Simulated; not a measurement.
## Polymorphs of Sn2GeP2

Method: DFT PBE, scalar-relativistic, plane waves, PAW. All cells share a 420 eV cutoff and Γ-centred k meshes spaced at most about 0.3 Å⁻¹ (about 0.25 or finer for metals, 2π included). No spin polarisation.

Energies over the elements count from the elements' standard structures at the same level, with no fitted energy shifts. The references include grey tin and black phosphorus.

These are static total energies at zero pressure. Larger cells and other orderings weren't all tried, so the list isn't exhaustive. The reference form of P is held partly by dispersion forces, which this level lacks.

Invented guesses were relaxed alike, and ends that match in structure were merged. ΔE counts from the first row. Coordination counts Ge or P atoms around Sn (for each partner element, those within 1.25 times its shortest distance or 1.15 times the sum of covalent radii, where it is the nearest in units of that sum or under 1.3; a plus sign parts groups by distance over the sum of covalent radii). The ends were matched against large subsets of the Crystallography Open Database and the Materials Project, so a missing match doesn't prove that a structure is unreported.

| # | reached from | type and space group | atoms | Å³/atom | coordination | ΔE (meV/atom) | gap on mesh (eV) | in databases | checks |
| --- | --- | --- | --- | --- | --- | --- | --- | --- | --- |
| 1 | YbAl2Ge2 type (P-3m1) | P-3m1 (No. 164) | 5 | 22.6 | Sn 3 | 0 | 0.00 | no match | phonons real on a 2×2×1 q mesh, imaginary between its points (to 29i cm⁻¹, which can come from the interpolation) |
| 2 | CeSi2Ru2 type (I4/mmm) | I4/mmm (No. 139) | 5 | 22.2 | Sn 8 | 198 | 0.00 | no match | - |
| 3 | random cell | I4/mmm (No. 139) | 5 | 23.0 | Sn 2+4 | 273 | 0.00 | no match | - |
| 4 | PrMn2Si2 type (I4/mmm) | I4/mmm (No. 139) | 5 | 23.4 | Sn 5 | 321 | 0.00 | no match | - |

The lowest: Space group P-3m1 (No. 164), trigonal, a = 3.858 Å, c = 8.760 Å. Sn is surrounded by 3 P at 2.71 Å; Ge is surrounded by 6 P at 2.69 Å; P has 3 Ge at 2.69 Å and 3 Sn at 2.71 Å. Its energy over the elements is +0.05 eV/atom. It can't be a ground state, since the elements alone are lower. An observed structure of this formula, if there is one, may be missing.

```yaml
crystal:
  lattice:
    - [3.85831, 0.00000, 0.00000]
    - [-1.92915, 3.34139, 0.00000]
    - [0.00000, 0.00000, 8.76033]
  atoms:
    - { symbol: Sn, position: [0.66667, 0.33333, 0.34894] }
    - { symbol: Sn, position: [0.33333, 0.66667, 0.65106] }
    - { symbol: Ge, position: [0.00000, 0.00000, 0.00000] }
    - { symbol: P, position: [0.66667, 0.33333, 0.82818] }
    - { symbol: P, position: [0.33333, 0.66667, 0.17182] }
```

The second: Space group I4/mmm (No. 139), tetragonal, a = 5.364 Å, c = 7.707 Å. Around Sn lie 4 P at 2.80 Å and 4 Ge at 3.30 Å; Ge has 2 P at 2.73 Å; P has 1 P at 2.26 Å, 1 Ge at 2.73 Å and 4 Sn at 2.80 Å. Counting Ge or P atoms around Sn, the first has Sn 3 and the second has Sn 8. The second holds P–P pairs (shortest 2.26 Å); in the first the shortest P–P distance is 3.74 Å. Cells relaxed within their symmetry can be saddle points.

```
Sn Ge P
1.0
    -2.68216    2.68216    3.85345
     2.68216   -2.68216    3.85345
     2.68216    2.68216   -3.85345
Sn Ge P
2 1 2
Cartesian
  2.6822 0.0000 1.9267
  0.0000 2.6822 1.9267
  0.0000 0.0000 0.0000
  0.0000 0.0000 4.9811
  0.0000 0.0000 2.7258
```

Some types were kept out of the candidates beforehand, so the set may lack a known form.
